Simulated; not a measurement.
TlFeO: reading a single point

```yaml
crystal:
  lattice:
    - [3.77223, 0.02257, 0.02209]
    - [0.04603, 7.65666, -0.04395]
    - [0.01944, -0.01896, 3.35975]
  atoms:
    - { symbol: Fe, position: [0.99481, 0.08280, 0.47075] }
    - { symbol: Fe, position: [0.51114, 0.89952, 0.99191] }
    - { symbol: Tl, position: [0.01808, 0.30365, 0.98095] }
    - { symbol: Tl, position: [0.51745, 0.69431, 0.50242] }
    - { symbol: O, position: [0.01110, 0.91881, 0.06488] }
    - { symbol: O, position: [0.49301, 0.08703, 0.53230] }
```

Method: PBE, spin-orbit coupling; PAW, plane waves to 420 eV, 5×3×5 (shifted by 0, 0.5, 0.5 steps) mesh, fermi-dirac occupations (width 0.1 eV), atoms fixed.

Magnetic state (reached from a saved solution, and it need not be the lowest): Fe1 along (0.00, 0.59, 0.81), Fe2 along (0.00, 0.59, 0.81).

Problem. Is it stable against the elements?

Solution. 0.01 eV an atom against the elements' usual phases (free molecules for gases, crystals otherwise, with no correction for O₂ or N₂), too near zero to call. Relaxing would lower it.

Problem. Which atom feels the largest force, and which way?

Solution. The largest is on Tl4: 5.84 eV/Å, components (0.04, -5.79, -0.74). It makes 141° with the line to a nearest neighbour, Fe2 at 2.26 Å, pointing away from it.

Problem. What does the stress say?

Solution. The pressure is 20.2 GPa (compression positive), so with the atoms held at these fractions the cell would first expand; the forces are large, so a full relaxation may end otherwise. The principal stresses 4.1, 23.8, 32.7 GPa differ, so its shape would change too.

Problem. How large are the moments?

Solution. Fe1 2.56, Fe2 2.40 μB of spin moment in small spheres round the atoms, which read low; net size 5.70 μB a cell.

Problem. What happens at the Fermi level?

Solution. It is a metal, with about 4.3 states/eV a cell as the mean within 0.25 eV of the Fermi level, mostly Fe d (71 %) and Tl p (14 %).

Origin: a cell with some sites substituted, so it need not be a known compound. Caveats: semilocal functionals often miss the gap of such magnets; the k mesh is coarse if the cell is a metal; atoms or cell far from equilibrium; the SCF threshold is loose for a stress.

The run behind this (6 atoms in its input) took 2.3 min (wall time) on 2 threads (processor not recorded). The program was a development build.
